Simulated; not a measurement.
# AgF (rocksalt type): testing the settings of Wannier runs

Which of these Wannier inputs for AgF (rocksalt type) end well? Each is run as it stands.

Method: plane waves, PAW; the settings change from run to run, as each input shows.

2 further runs of the same task are left out: 2 that didn't finish.

## (1) The system as given

The structure is cubic, space group Fm-3m (No. 225). The conventional cell has a = 4.920 Å, b = 4.920 Å, c = 4.920 Å, α = 90.00°, β = 90.00°, γ = 90.00°. Ag (site symmetry m-3m) has 6 F at 2.46 Å as nearest neighbours. F (site symmetry m-3m) has 6 Ag at 2.46 Å as nearest neighbours.

Coordinates:

```xyz
2
Lattice="0.0000 2.4599 2.4599 2.4599 0.0000 2.4599 2.4599 2.4599 0.0000" Properties=species:S:1:pos:R:3 pbc="T T T"
Ag    0.0000    0.0000    0.0000
F     2.4599    2.4599    2.4599
```

Cell and atoms come from an earlier r2SCAN relaxation.

## (2) Run 1

The input, input.yaml:

```yaml
crystal:
  lattice:
    - [0.0, 2.4598884539, 2.4598884539]
    - [2.4598884539, 0.0, 2.4598884539]
    - [2.4598884539, 2.4598884539, 0.0]
  atoms:
    - { symbol: Ag, position: [0.0, 0.0, 0.0] }
    - { symbol: F, position: [0.5, 0.5, 0.5] }
kpoints:
  mp_grid: { grid: [8, 8, 8] }
  band_path:
    path:
      - [[0.0, 0.0, 0.0], [0.5, 4.346560965493e-17, 0.5], [0.625, 0.25, 0.625]]
      - [[0.375, 0.375, 0.75], [0.0, 0.0, 0.0], [0.5, 0.5, 0.5], [0.5, 0.25, 0.75], [0.5, 4.346560965493e-17, 0.5]]
    npoints: 10
hamiltonian:
  xc: r2scan
scf:
  occupations: { method: fermi_dirac, width: 0.02 }
  n_extra_bands: 8
output:
  forces: false
  stress: false
  eigenvalues: true
  wannier:
    kmesh: [6, 6, 6]
    projections: [{ species: Ag, l: d, shell: 4 }, { species: F, l: p, shell: 2 }]
    minimise: true
    write_hr: true
    conv_tol: 1.0e-08
    max_iter: 3000
    disentanglement: { window: [-1.09, 17.91], frozen_window: [2.91, 9.91] }
  write_density: true
  write_potential: true
  elf: true
  volumetric_format: npy
```

Command:

```sh
$ dft run input.yaml --threads 4 --pin off --max-ram 3686MiB --backend cpu --events-out ev --progress --plain --runs-dir out
```

The program printed:

```text
Warning: RAYON_NUM_THREADS=4 ignored (pool sized by the plan → 4); use --threads N
scf.n_extra_bands = 8 over 13 filled bands (N_el = 26.0): the run solves 21 bands
Engine: dft, aarch64-unknown-linux-gnu
Pseudopotentials: kind: paw
Pseudopotential: Ag, paw, valence charge 19, recommended cutoff 500 eV (meta_gga), Ag.paw
Pseudopotential: F, paw, valence charge 7, recommended cutoff 500 eV (meta_gga), F.paw
Functional definition: r2SCAN
  parameter k0 = 0.174
  parameter k1 = 0.065
  parameter a1 = 4.9479
  exchange = r2scan_x(k0 = k0, k1 = k1, a1 = a1)
  correlation = r2scan_c
Crystal: 2 atoms, lattice volume = 29.770 Å³
Basis set: ecut = 500 eV, 749 PW (Γ), exchange–correlation on 108×108×108 points (64 copies of the dense FFT grid, shifted against one another)
Bands: 21, of which v1, the nominal top of the filled ones, is band 13 counted from 1 (12 counted from 0)
Symmetry: 48 space group operations
Space group: Fm-3m (ITA 225), of the structure as read, at distance tolerance 3.1e-5 Å
k-points: 29 of 512
Non-local potential: Ag, projectors of the file, l = 0: 3, l = 1: 2, l = 2: 2, l = 3: 1
Non-local potential: F, projectors of the file, l = 0: 2, l = 1: 2, l = 2: 1
PAW form: soft (Blöchl's): semilocal exchange-correlation on the pseudo side does not see the compensation charge
PAW frozen core: Ag, regenerated for the run's functional (the file was generated under x = pbe(κ = 0.804, μ = 0.2195149727645171), c = pbe(β = 0.06672455060314922))
PAW frozen core: F, regenerated for the run's functional (the file was generated under x = pbe(κ = 0.804, μ = 0.2195149727645171), c = pbe(β = 0.06672455060314922))
PAW one-centre angular grid: Ag, 590 points (default); XC on 160 Gauss nodes
PAW one-centre angular grid: F, 302 points (default); XC on 160 Gauss nodes
Initial density: superposition of atomic densities (neutral atoms: chi_scale 0, normalization atom), corrected by the library's trained network
Initial wavefunctions: pseudopotential atomic-orbital guess
Functional: x = r2scan, c = r2scan; τ floored in thin density (d = 2e-4 eV/Å³)
SCF iter   1: F=—  HF=-8413.081836 eV  |F-HF|=—  |Δ(HF+E_count)|=         —  Δρ=1.45e-2  dr2=5.62e-2  dr2_τ=3.17e-2  ethr=1.77e-3  ⟨swp⟩=4.9  Hψ=2589  notcnv=0
preconditioner: auto → none  [insulator: Δε(μ)=0.117 eV  Ē_g=20.769 eV  σ=0.020 eV  W_gap=0.71  n_scr=14 (ndim 8)  ℏωp=28.9 eV  f_vac=0.034  D(μ)=0.10/eV (n_scr^D=0)  ε∞_Penn≈2.9]
SCF iter   2: F=—  HF=-8413.081287 eV  |F-HF|=—  |Δ(HF+E_count)|=   5.49e-4  Δρ=9.84e-3  dr2=1.13e-2  dr2_τ=2.67e-3  ethr=2.16e-4  ⟨swp⟩=2.0  Hψ=1234  notcnv=0  defer=99
SCF iter   3: F=—  HF=-8413.078999 eV  |F-HF|=—  |Δ(HF+E_count)|=   2.29e-3  Δρ=3.13e-3  dr2=1.45e-3  dr2_τ=2.52e-4  ethr=4.36e-5  ⟨swp⟩=2.2  Hψ=909  notcnv=0  defer=99
SCF iter   4: F=—  HF=-8413.078850 eV  |F-HF|=—  |Δ(HF+E_count)|=   1.50e-4  Δρ=1.40e-3  dr2=3.78e-4  dr2_τ=3.57e-5  ethr=5.58e-6  ⟨swp⟩=2.4  Hψ=842  notcnv=0  defer=99
SCF iter   5: F=—  HF=-8413.078753 eV  |F-HF|=—  |Δ(HF+E_count)|=   9.61e-5  Δρ=2.22e-4  dr2=9.95e-6  dr2_τ=1.10e-6  ethr=1.45e-6  ⟨swp⟩=2.0  Hψ=650  notcnv=0  defer=99
SCF iter   6: F=—  HF=-8413.078750 eV  |F-HF|=—  |Δ(HF+E_count)|=   3.26e-6  Δρ=3.55e-5  dr2=1.85e-7  dr2_τ=4.12e-8  ethr=3.83e-8  ⟨swp⟩=2.2  Hψ=755  notcnv=0  defer=99
SCF iter   7: F=-8413.078750 eV  HF=-8413.078750 eV  |F-HF|=2.23e-8  |Δ(HF+E_count)|=   4.07e-8  Δρ=1.08e-5  dr2=2.85e-8  dr2_τ=1.66e-9  ethr=3.85e-10  ⟨swp⟩=6.3  Hψ=2045  notcnv=0
SCF 1 converged in 7 iterations: F = -8413.078750 eV  dr2 = 2.85e-8
NSCF: frozen V_eff on 62 k-points
NSCF: frozen V_eff on 19 k-points
the Wannier pass solved 19 of the 216 points of its mesh, and has the states at the others by symmetry: states obtained by the crystal's operations at points that were solved too leave a residual of 2.33e-13 eV (read by the count's bands and the next), within 4.17e-6 eV
SCF converged after 7 iterations
Free energy (F): -8413.078750 eV
Harris-Foulkes:  -8413.078750 eV  (|F-HF|=2.23e-8)
Internal energy: -8413.078376 eV  (E = F + TS)
E sigma→0 (E₀):  -8413.078563 eV
Entropy (-TS):   -0.000375 eV (-0.187 meV/atom)
Fermi energy:    8.982337 eV
--- Per-component energies (eV) ---
  E_band       = -361.131128
  E_kinetic    = 736.693721
  E_local      = -3091.337831  (includes V_loc(G=0)·N_el)
  E_nonlocal   = 159.450053
  E_hartree    = 1342.706872
  E_xc         = -255.294854
  E_vxc        = -375.251906  (∫ρ·V_xc dr)
  E_paw        = -4129.575325  (= ΣΔE_a)
  E_vpaw       = -503.101393  (= ΣTr[D̂ρ^β])
  E_aug_tail   = 0.001201  (compensation charges beyond the density's cutoff)
  E_vtau       = 27.001118  (kinetic-family band-sum trace: ∫τ·v_τ [+ j·A + Jᵃ·Aᵃ] dr)
  E_ewald      = -3175.181509
  E_core_change = -0.540702  (= ΣΔE_core)
  E_smearing   = -0.000375  (= −TS)
  E_closure    = -0.000000  (closes the sum)
  Σ components = -8413.078750   (vs F -8413.078750, Δ=0.00e0)
--- Band table (eV; the first three rows and the last of 29) ---
  k-point 0: bands = ["-82.4870", "-45.1800", "-45.1800", "-45.1800", "-14.5954", "5.4188", "5.4188", "5.4188", "7.0244", "7.0244", "7.0244", "7.4127", "7.4127", "8.8829", "24.6075", "27.7763", "27.7763", "27.7763", "28.4213", "28.4213", "28.4213"]
  k-point 1: bands = ["-82.4868", "-45.1823", "-45.1803", "-45.1803", "-14.5726", "4.9680", "5.1630", "5.1630", "7.1115", "7.1115", "7.1278", "7.7038", "7.7038", "9.5201", "23.3965", "26.2800", "26.4011", "26.4011", "29.2252", "29.2252", "30.9953"]
  k-point 2: bands = ["-82.4865", "-45.1881", "-45.1812", "-45.1812", "-14.5171", "4.1975", "4.7132", "4.7132", "7.3073", "7.3073", "7.3427", "8.2641", "8.2641", "10.9512", "20.4055", "24.6422", "24.6422", "26.5635", "30.0080", "30.0080", "31.9619"]
  k-point 28: bands = ["-82.4858", "-45.1906", "-45.1906", "-45.1864", "-14.4344", "4.2758", "4.4425", "4.4425", "7.3735", "7.3735", "7.5139", "7.8223", "8.5084", "15.9493", "17.9903", "17.9903", "20.6375", "28.4944", "28.4944", "33.8401", "34.4349"]
WARN: one of the run's output files is refused, and neither it nor the files that depend on it are written in full: <dir> frozen window holds 9 > num_wann = 8 bands at ik = 0 (ik counts from 0, the k-points of the .win, .mmn and .eig files from 1)
Error: frozen window holds 9 > num_wann = 8 bands at ik = 0 (ik counts from 0, the k-points of the .win, .mmn and .eig files from 1)
```

It took 2 s on 4 threads of Arm Neoverse V1, shared host; peak memory 0.38 GiB.

Diagnosis: The run stopped with an error. The frozen window holds more states than there are functions. Fix: project on all shells that make up the frozen bands, or narrow the frozen window.

## (3) Run 2

Edit input.yaml of step 2 so:

```diff
@@ -16,6 +16,6 @@
 hamiltonian:
-  xc: r2scan
+  xc: pbe
 scf:
   occupations: { method: fermi_dirac, width: 0.02 }
-  n_extra_bands: 8
+  n_extra_bands: 6
 output:
@@ -26,3 +26,3 @@
     kmesh: [6, 6, 6]
-    projections: [{ species: Ag, l: d, shell: 4 }, { species: F, l: p, shell: 2 }]
+    projections: [{ species: Ag, l: d, shell: 4 }]
     minimise: true
@@ -30,7 +30,3 @@
     conv_tol: 1.0e-08
-    max_iter: 3000
-    disentanglement: { window: [-1.09, 17.91], frozen_window: [2.91, 9.91] }
-  write_density: true
-  write_potential: true
-  elf: true
-  volumetric_format: npy
+    max_iter: 1000
+    disentanglement: { window: [8.8, 9.35] }
```

Command:

```sh
$ dft run input.yaml --threads 4 --pin off --max-ram 3686MiB --backend cpu --events-out ev --progress --plain --runs-dir out
```

The program printed:

```text
Warning: RAYON_NUM_THREADS=4 ignored (pool sized by the plan → 4); use --threads N
scf.n_extra_bands = 6 over 13 filled bands (N_el = 26.0): the run solves 19 bands
[... 2 set-up lines as earlier in the session ...]
Pseudopotential: Ag, paw, valence charge 19, recommended cutoff 420 eV (normal), Ag.paw
Pseudopotential: F, paw, valence charge 7, recommended cutoff 420 eV (normal), F.paw
Functional definition: PBE
  parameter kappa = 0.804
  parameter beta = 0.06672455060314922
  exchange = pbe_x(kappa = kappa, mu = beta*pi^2/3)
  correlation = pbe_c(beta = beta)
Crystal: 2 atoms, lattice volume = 29.770 Å³
Basis set: ecut = 420 eV, 561 PW (Γ)
Bands: 19, of which v1, the nominal top of the filled ones, is band 13 counted from 1 (12 counted from 0)
[... 2 set-up lines as earlier in the session ...]
k-points: 29 of 512
[... 3 set-up lines as earlier in the session ...]
PAW one-centre angular grid: Ag, 590 points (default); XC on 64 Gauss nodes
PAW one-centre angular grid: F, 110 points (default); XC on 64 Gauss nodes
[... 2 set-up lines as earlier in the session ...]
Functional: x = pbe(κ = 0.804, μ = 0.2195149727645171), c = pbe(β = 0.06672455060314922)
SCF iter   1: F=—  HF=-8397.978398 eV  |F-HF|=—  |Δ(HF+E_count)|=         —  Δρ=3.03e-3  dr2=2.65e-3  ethr=1.77e-3  ⟨swp⟩=4.9  Hψ=2408  notcnv=0  defer=1
preconditioner: auto → none  [insulator: Δε(μ)=0.155 eV  Ē_g=17.087 eV  σ=0.020 eV  W_gap=0.96  n_scr=14 (ndim 8)  ℏωp=28.9 eV  f_vac=0.036  D(μ)=0.23/eV (n_scr^D=0)  ε∞_Penn≈3.9]
SCF iter   2: F=—  HF=-8397.979015 eV  |F-HF|=—  |Δ(HF+E_count)|=   6.16e-4  Δρ=3.25e-3  dr2=1.90e-3  ethr=1.02e-5  ⟨swp⟩=2.0  Hψ=1175  notcnv=0  defer=43
SCF iter   3: F=—  HF=-8397.978603 eV  |F-HF|=—  |Δ(HF+E_count)|=   4.12e-4  Δρ=5.70e-4  dr2=4.52e-5  ethr=7.29e-6  ⟨swp⟩=2.0  Hψ=864  notcnv=0  defer=43
SCF iter   4: F=—  HF=-8397.978715 eV  |F-HF|=—  |Δ(HF+E_count)|=   1.12e-4  Δρ=1.64e-4  dr2=7.26e-6  ethr=1.74e-7  ⟨swp⟩=2.1  Hψ=748  notcnv=0  defer=43
SCF iter   5: F=—  HF=-8397.978714 eV  |F-HF|=—  |Δ(HF+E_count)|=   3.08e-7  Δρ=2.97e-5  dr2=1.01e-7  ethr=2.79e-8  ⟨swp⟩=2.6  Hψ=785  notcnv=0  defer=43
SCF iter   6: F=-8397.978714 eV  HF=-8397.978714 eV  |F-HF|=6.38e-9  |Δ(HF+E_count)|=   1.78e-7  Δρ=4.88e-6  dr2=5.87e-9  ethr=3.85e-10  ⟨swp⟩=5.4  Hψ=1751  notcnv=0
SCF 1 converged in 6 iterations: F = -8397.978714 eV  dr2 = 5.87e-9
NSCF: frozen V_eff on 62 k-points
NSCF: frozen V_eff on 19 k-points
the Wannier pass solved 19 of the 216 points of its mesh, and has the states at the others by symmetry: states obtained by the crystal's operations at points that were solved too leave a residual of 2.50e-13 eV (read by the count's bands and the next), within 4.17e-6 eV
SCF converged after 6 iterations
Free energy (F): -8397.978714 eV
Harris-Foulkes:  -8397.978714 eV  (|F-HF|=6.38e-9)
Internal energy: -8397.978275 eV  (E = F + TS)
E sigma→0 (E₀):  -8397.978495 eV
Entropy (-TS):   -0.000439 eV (-0.220 meV/atom)
Fermi energy:    9.375043 eV
--- Per-component energies (eV) ---
  E_band       = -333.974502
  E_kinetic    = 734.683645
  E_local      = -3084.644657  (includes V_loc(G=0)·N_el)
  E_nonlocal   = 158.395753
  E_hartree    = 1337.574451
  E_xc         = -262.420047
  E_vxc        = -334.048801  (∫ρ·V_xc dr)
  E_paw        = -4106.388197  (= ΣΔE_a)
  E_vpaw       = -483.511376  (= ΣTr[D̂ρ^β])
  E_aug_tail   = 0.002286  (compensation charges beyond the density's cutoff)
  E_ewald      = -3175.181509
  E_smearing   = -0.000439  (= −TS)
  E_closure    = 0.000000  (closes the sum)
  Σ components = -8397.978714   (vs F -8397.978714, Δ=0.00e0)
--- Band table (eV; the first three rows and the last of 29) ---
  k-point 0: bands = ["-79.7352", "-43.2789", "-43.2789", "-43.2789", "-12.9428", "5.9546", "5.9546", "5.9546", "7.4144", "7.4144", "7.4144", "7.7831", "7.7831", "8.7997", "24.5894", "27.4512", "27.4512", "27.4512", "27.6779"]
  k-point 1: bands = ["-79.7351", "-43.2813", "-43.2792", "-43.2792", "-12.9178", "5.4603", "5.6866", "5.6866", "7.5036", "7.5036", "7.5202", "8.0851", "8.0851", "9.4642", "23.2144", "25.8964", "25.8964", "25.9266", "28.7144"]
  k-point 2: bands = ["-79.7347", "-43.2871", "-43.2801", "-43.2801", "-12.8570", "4.6619", "5.2287", "5.2287", "7.7033", "7.7033", "7.7380", "8.6544", "8.6544", "10.8843", "20.1518", "24.1536", "24.1536", "26.3106", "29.5390"]
  k-point 28: bands = ["-79.7340", "-43.2898", "-43.2898", "-43.2855", "-12.7653", "4.7806", "4.9399", "4.9399", "7.7768", "7.7768", "7.8838", "8.2287", "8.8909", "15.6496", "17.8001", "17.8001", "20.2338", "28.1076", "28.1076"]
Error: output.wannier: at mesh point 0 (counted from 0) output.wannier.disentanglement.window holds 0 states for 5 functions, beside 0 of inner shells that are left out. Raise the window's top, and output.wannier.disentanglement.top_band where it is typed. No Wannier file is written
```

Wall time 0.79 s (4 threads of Arm Neoverse V1, shared host); peak memory 0.29 GiB.

What is wrong: It ended in an error. The outer window holds fewer states than functions. Fix: widen it.

## (4) Run 3

Edit input.yaml of step 3 so:

```diff
@@ -19,3 +19,3 @@
   occupations: { method: fermi_dirac, width: 0.02 }
-  n_extra_bands: 6
+  n_extra_bands: 8
 output:
@@ -26,3 +26,3 @@
     kmesh: [6, 6, 6]
-    projections: [{ species: Ag, l: d, shell: 4 }]
+    projections: [{ species: Ag, l: d, shell: 4 }, { species: F, l: p, shell: 2 }]
     minimise: true
@@ -31,2 +31,6 @@
     max_iter: 1000
-    disentanglement: { window: [8.8, 9.35] }
+    disentanglement: { window: [-11.85, 22.18], frozen_window: [2.31, 13.1] }
+  write_density: true
+  write_potential: true
+  elf: true
+  volumetric_format: npy
```

Command:

```sh
$ dft run input.yaml --threads 4 --pin off --max-ram 3686MiB --backend cpu --events-out ev --progress --plain --runs-dir out
```

The program printed:

```text
Warning: RAYON_NUM_THREADS=4 ignored (pool sized by the plan → 4); use --threads N
scf.n_extra_bands = 8 over 13 filled bands (N_el = 26.0): the run solves 21 bands
[... 9 set-up lines as earlier in the session ...]
Crystal: 2 atoms, lattice volume = 29.770 Å³
Basis set: ecut = 420 eV, 561 PW (Γ)
Bands: 21, of which v1, the nominal top of the filled ones, is band 13 counted from 1 (12 counted from 0)
[... 2 set-up lines as earlier in the session ...]
k-points: 29 of 512
[... 8 set-up lines as earlier in the session ...]
SCF iter   1: F=—  HF=-8397.978432 eV  |F-HF|=—  |Δ(HF+E_count)|=         —  Δρ=3.03e-3  dr2=2.64e-3  ethr=1.77e-3  ⟨swp⟩=4.9  Hψ=2546  notcnv=0  defer=2
preconditioner: auto → none  [insulator: Δε(μ)=0.155 eV  Ē_g=19.669 eV  σ=0.020 eV  W_gap=0.96  n_scr=14 (ndim 8)  ℏωp=28.9 eV  f_vac=0.036  D(μ)=0.23/eV (n_scr^D=0)  ε∞_Penn≈3.2]
SCF iter   2: F=—  HF=-8397.979012 eV  |F-HF|=—  |Δ(HF+E_count)|=   5.79e-4  Δρ=3.24e-3  dr2=1.88e-3  ethr=1.02e-5  ⟨swp⟩=2.0  Hψ=1234  notcnv=0  defer=99
SCF iter   3: F=—  HF=-8397.978594 eV  |F-HF|=—  |Δ(HF+E_count)|=   4.17e-4  Δρ=5.69e-4  dr2=4.52e-5  ethr=7.24e-6  ⟨swp⟩=2.0  Hψ=867  notcnv=0  defer=99
SCF iter   4: F=—  HF=-8397.978715 eV  |F-HF|=—  |Δ(HF+E_count)|=   1.20e-4  Δρ=1.61e-4  dr2=7.03e-6  ethr=1.74e-7  ⟨swp⟩=2.1  Hψ=747  notcnv=0  defer=99
iter 5 did not close the SCF: its close was put off for the readings that it lacked (scf_convergence_deferred on its scf_iter line)
SCF iter   5: F=-8397.978714 eV  HF=-8397.978714 eV  |F-HF|=1.46e-7  |Δ(HF+E_count)|=   2.60e-7  Δρ=2.86e-5  dr2=9.26e-8  ethr=2.70e-8  ⟨swp⟩=2.6  Hψ=788  notcnv=0  defer=99
SCF iter   6: F=-8397.978714 eV  HF=-8397.978714 eV  |F-HF|=6.50e-9  |Δ(HF+E_count)|=   1.79e-7  Δρ=4.63e-6  dr2=5.13e-9  ethr=3.56e-10  ⟨swp⟩=4.7  Hψ=2146  notcnv=0
SCF 1 converged in 6 iterations: F = -8397.978714 eV  dr2 = 5.13e-9
NSCF: frozen V_eff on 62 k-points
NSCF: frozen V_eff on 19 k-points
WARN: eigensolver did not converge (k=9): 1 band(s) unlocked after 20 sweeps at ethr=1.08e-12 eV (storage-precision floor; scheduled 1.00e-12 eV) (lowest unlocked band 20, counted from 0; max residual 1.73e-6 eV among the unlocked bands, 1.73e-6 eV over every band; other slots of this pass that fall short are told together in one closing line; warning suppressed until the next SCF loop or pass starts)
the Wannier pass solved 19 of the 216 points of its mesh, and has the states at the others by symmetry: states obtained by the crystal's operations at points that were solved too leave a residual of 4.74e-13 eV (read by the count's bands and the next), within 4.17e-6 eV
SCF converged after 6 iterations
Free energy (F): -8397.978714 eV
Harris-Foulkes:  -8397.978714 eV  (|F-HF|=6.50e-9)
Internal energy: -8397.978275 eV  (E = F + TS)
E sigma→0 (E₀):  -8397.978495 eV
Entropy (-TS):   -0.000439 eV (-0.219 meV/atom)
Fermi energy:    9.375039 eV
--- Per-component energies (eV) ---
  E_band       = -333.974602
  E_kinetic    = 734.683655
  E_local      = -3084.644679  (includes V_loc(G=0)·N_el)
  E_nonlocal   = 158.395770
  E_hartree    = 1337.574456
  E_xc         = -262.420048
  E_vxc        = -334.048802  (∫ρ·V_xc dr)
  E_paw        = -4106.388207  (= ΣΔE_a)
  E_vpaw       = -483.511383  (= ΣTr[D̂ρ^β])
  E_aug_tail   = 0.002286  (compensation charges beyond the density's cutoff)
  E_ewald      = -3175.181509
  E_smearing   = -0.000439  (= −TS)
  E_closure    = 0.000000  (closes the sum)
  Σ components = -8397.978714   (vs F -8397.978714, Δ=0.00e0)
--- Band table (eV; the first three rows and the last of 29) ---
  k-point 0: bands = ["-79.7352", "-43.2789", "-43.2789", "-43.2789", "-12.9428", "5.9546", "5.9546", "5.9546", "7.4144", "7.4144", "7.4144", "7.7831", "7.7831", "8.7997", "24.5894", "27.4512", "27.4512", "27.4512", "27.6779", "27.6779", "27.6779"]
  k-point 1: bands = ["-79.7351", "-43.2813", "-43.2793", "-43.2793", "-12.9178", "5.4603", "5.6866", "5.6866", "7.5036", "7.5036", "7.5202", "8.0851", "8.0851", "9.4642", "23.2144", "25.8964", "25.8964", "25.9266", "28.7144", "28.7144", "30.5123"]
  k-point 2: bands = ["-79.7347", "-43.2871", "-43.2801", "-43.2801", "-12.8570", "4.6619", "5.2287", "5.2287", "7.7033", "7.7033", "7.7380", "8.6544", "8.6544", "10.8843", "20.1518", "24.1536", "24.1536", "26.3106", "29.5390", "29.5390", "31.5244"]
  k-point 28: bands = ["-79.7340", "-43.2898", "-43.2898", "-43.2855", "-12.7653", "4.7806", "4.9399", "4.9399", "7.7768", "7.7768", "7.8838", "8.2287", "8.8909", "15.6496", "17.8001", "17.8001", "20.2338", "28.1076", "28.1076", "33.1945", "33.6708"]
WARN: one of the run's output files is refused, and neither it nor the files that depend on it are written in full: <dir> frozen window holds 9 > num_wann = 8 bands at ik = 0 (ik counts from 0, the k-points of the .win, .mmn and .eig files from 1)
Error: frozen window holds 9 > num_wann = 8 bands at ik = 0 (ik counts from 0, the k-points of the .win, .mmn and .eig files from 1)
```

Wall time 1.2 s (4 threads of Arm Neoverse V1, shared host); peak memory 0.32 GiB.

Diagnosis: The run stopped with an error. The frozen window holds more states than there are functions. Cure: project on all shells that make up the frozen bands, or narrow the frozen window.

## (5) How the runs ended

```tsv
run	settings	ended	fault	time
1	r2SCAN, 8 functions, 6×6×6, window -1.09 to 17.91 eV, frozen 2.91 to 9.91 eV	stopped by an error	the frozen window holds more states than there are functions	2 s
2	PBE, 5 functions, 6×6×6, window 8.8 to 9.35 eV	stopped by an error	the outer window holds fewer states than functions	0.79 s
3	PBE, 8 functions, 6×6×6, window -11.85 to 22.18 eV, frozen 2.31 to 13.1 eV	stopped by an error	the frozen window holds more states than there are functions	1.2 s
```

**Reading.** 3 stopped by an error. No run passed without a fault or warning, so no result is quoted.
